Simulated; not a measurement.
Level of theory: DFT PBE, scalar-relativistic, plane waves, PAW. All cells share a 420 eV cutoff and Γ-centred k meshes spaced about 0.3 Å⁻¹ or finer (0.25 for metals, 2π included). No spin polarisation.

These are static total energies at zero pressure.

Two relaxed structures of Ru2Pt:

A.

```xyz
6
Lattice="1.3740 -7.1415 0.0000 1.3740 7.1415 0.0000 0.0000 0.0000 4.3940" Properties=species:S:1:pos:R:3 pbc="T T T"
Ru    1.3740   -6.3054    3.2955
Ru    1.3740    3.1320    3.2955
Ru    1.3740    6.3054    1.0985
Ru    1.3740   -3.1320    1.0985
Pt    1.3740    1.5865    1.0985
Pt    1.3740   -1.5865    3.2955
```

B.

```xyz
3
Lattice="-1.3612 1.3612 5.8301 1.3612 -1.3612 5.8301 1.3612 1.3612 -5.8301" Properties=species:S:1:pos:R:3 pbc="T T T"
Ru    0.0000    0.0000    3.7900
Ru    0.0000    0.0000    7.8703
Pt    0.0000    0.0000    0.0000
```

**Question.** Which form is favoured at zero pressure, and by what margin per atom?

**Answer.** B is lower, by 41 meV/atom. A has Ru and Pt ordered on hcp sites, space group Cmcm (No. 63), 14.4 Å³/atom and no gap on its mesh; B has Ru and Pt ordered on fcc sites, space group I4/mmm (No. 139), 14.4 Å³/atom and no gap. Counting all near atoms (those within 1.25 times the shortest distance at each site), A and B both have Ru 12, Pt 12. Both come from trial cells of a structure search.

These runs have no spin–orbit coupling, which can matter for Pt. Trial moments fell under 0.15 μB along the way in Cmcm and I4/mmm; another start might hold them. With atoms moved at random, B came back. A had no clear such test and can be a saddle point.

Wall-clock times, where recorded: PBE single point (2 runs, 3 to 6 atoms), 4.3 to 13 s each on one thread; PBE cell relaxation (2 runs, 3 to 6 atoms), 39 to 73 s each on one thread; PBE phonon run, 4 min on 3 threads. They ran on AMD EPYC 9R45 (Zen 5). Launch command of the longest: `dft run input.yaml --threads 3 --pin off --max-ram 7680MiB --backend cpu --events-out ev --progress --plain --runs-dir out`. Each time covers all that its run computed. The hosts were shared with other jobs. The program was a development build.
